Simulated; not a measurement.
Ta₇BiO₁₉ — Ta-181 nuclear quadrupole resonance

Cell: an entry of the Crystallography Open Database (COD), its atoms then relaxed with PBE in this cell.

Space group P-6c2 (No. 188); a = 6.2198, c = 20.0298 Å, γ = 120.00°.

| site | Wyckoff | site symmetry | x | y | z |
| --- | --- | --- | --- | --- | --- |
| Ta1 | 2e | 3.2 | 0.6667 | 0.3333 | 0.0000 |
| Ta3 | 12l | 1 | 0.3605 | 0.0001 | 0.1562 |
| Bi | 2c | 3.2 | 0.3333 | 0.6667 | 0.0000 |
| O17 | 12l | 1 | 0.7535 | 0.0002 | 0.1536 |
| O29 | 4i | 3.. | 0.6667 | 0.3333 | 0.1684 |
| O33 | 4h | 3.. | 0.3333 | 0.6667 | 0.1320 |
| O37 | 6k | m.. | 0.3750 | 0.9534 | 0.2500 |
| O43 | 12l | 1 | 0.4276 | 0.0499 | 0.0566 |

One atom of each set is listed.

Computed with an electronic-structure code: DFT, r2SCAN, plane waves and PAW, scalar-relativistic, 500 eV cutoff, Γ-centred 4×4×1 k-points, Fermi–Dirac smearing 0.02 eV.

Ta-181: I = 7/2, Q = 3170 mb (year-2017 value). Static lattice, zero field.

Sites with a gradient: Ta1 (2 atoms; 6 O at 2.00 Å); Ta3 (12 atoms; 7 O at 1.91–2.44 Å).

Task: The simulated spectrum has lines at 1.80, 3.60, 5.40, 202.0, 323.1, 496.6 MHz. Sort them into the sets that belong together, and say which site each set most likely comes from.

Result: For I = 7/2 and η = 0 the lines are |C_Q|/14 times 1, 2 and 3; η shifts the lowest up most. Ta1: 1.80, 3.60, 5.40 MHz (|C_Q| = 25.2 MHz, η = 0.00). Ta3: 202.0, 323.1, 496.6 MHz (|C_Q| = 2333 MHz, η = 0.26).

The sites follow from the calculation. An axis of threefold or higher order runs through Ta1, so V_zz lies along it and η is zero. Like point charges on the first shell alone (each adding as 1/d³) would give the same order.

Without spin–orbit coupling the gradients at and beside Ta can be off by some per cent, at some sites by more. With these PAW files V_zz is typically within 2 to 3 % of all-electron values, but misses above 10 % occur on Ta.

The run took 5.7 min of wall time (5.7 min of CPU time) and 2.7 GiB at its peak, on 1 thread of Arm Neoverse V1 (aarch64; 8 cores open to the job, memory cap 3.0 GiB, no GPU), a shared host with a load of 1.5 a core.
